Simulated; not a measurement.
Level of theory: DFT PBE, scalar-relativistic, plane waves, PAW. All cells share a 420 eV cutoff and Γ-centred k meshes spaced at most about 0.3 Å⁻¹ (about 0.25 or finer for metals, 2π included). No spin polarisation.

All energies are static (0 K, no zero-point motion).

Question: Order these relaxed structures of GeSb4Se by energy, lowest first, with the energy over the lowest of them.
A.

```
Ge Sb Se
1.0
     5.36117    0.00000    0.00000
    -2.68058    4.64291    0.00000
     0.00000    0.00000    6.15439
Ge Sb Se
1 4 1
Direct
  0.00000 0.00000 0.50000
  0.33333 0.66667 0.74980
  0.33333 0.66667 0.25020
  0.66667 0.33333 0.74980
  0.66667 0.33333 0.25020
  0.00000 0.00000 0.00000
```

B.

```
Ge Sb Se
1.0
     0.00000    4.36309    4.36309
     4.36309    0.00000    4.36309
     4.36309    4.36309    0.00000
Ge Sb Se
1 4 1
Direct
  0.00000 0.00000 0.00000
  0.37703 0.37703 0.37703
  0.86890 0.37703 0.37703
  0.37703 0.86890 0.37703
  0.37703 0.37703 0.86890
  0.75000 0.75000 0.75000
```

C.

```
Ge Sb Se
1.0
     4.43082    0.00000    0.00000
     0.00000    4.43082    0.00000
     0.00000    0.00000    8.96849
Ge Sb Se
1 4 1
Direct
  0.50000 0.50000 0.50000
  0.50000 0.00000 0.73988
  0.00000 0.50000 0.26012
  0.50000 0.00000 0.26012
  0.00000 0.50000 0.73988
  0.00000 0.00000 0.00000
```

D.

```
Ge Sb Se
1.0
     4.97824   -4.98917    0.00000
     4.97824    4.98917    0.00000
     0.00000    0.00000    3.73148
Ge Sb Se
1 4 1
Direct
  0.00000 0.00000 0.00000
  0.79240 0.20760 0.50000
  0.20760 0.79240 0.50000
  0.27545 0.27545 0.00000
  0.72455 0.72455 0.00000
  0.50000 0.50000 0.50000
```

E.

```
Ge Sb Se
1.0
     5.96975    0.00000    0.00000
    -2.98487    5.16995    0.00000
     0.00000    0.00000    5.49149
Ge Sb Se
1 4 1
Direct
  0.00000 0.00000 0.00000
  0.33333 0.66667 0.00000
  0.67451 0.83725 0.50000
  0.16275 0.83725 0.50000
  0.16275 0.32549 0.50000
  0.66667 0.33333 0.00000
```

Answer: A (0 meV/atom), C (46 meV/atom), E (160 meV/atom), D (258 meV/atom), B (268 meV/atom). Forms: A P6/mmm; C P4/mmm; E P-6m2; D Cmmm; B F-43m. E holds Sb–Sb nets (shortest 2.91 Å); B holds Sb–Sb bonds in all directions (shortest 3.04 Å) (bonds between like non-metal atoms; other contacts aren't counted). All come from invented guesses. Even the lowest of the cells shown lies +0.24 eV/atom against the elements.

The k mesh leaves some 4 meV/atom of noise in the energy of each metallic cell. These runs have no spin–orbit coupling, which can matter for Sb. Cells relaxed within their symmetry can be saddle points. Some types were kept out of the candidates beforehand, so the set may lack a known form.
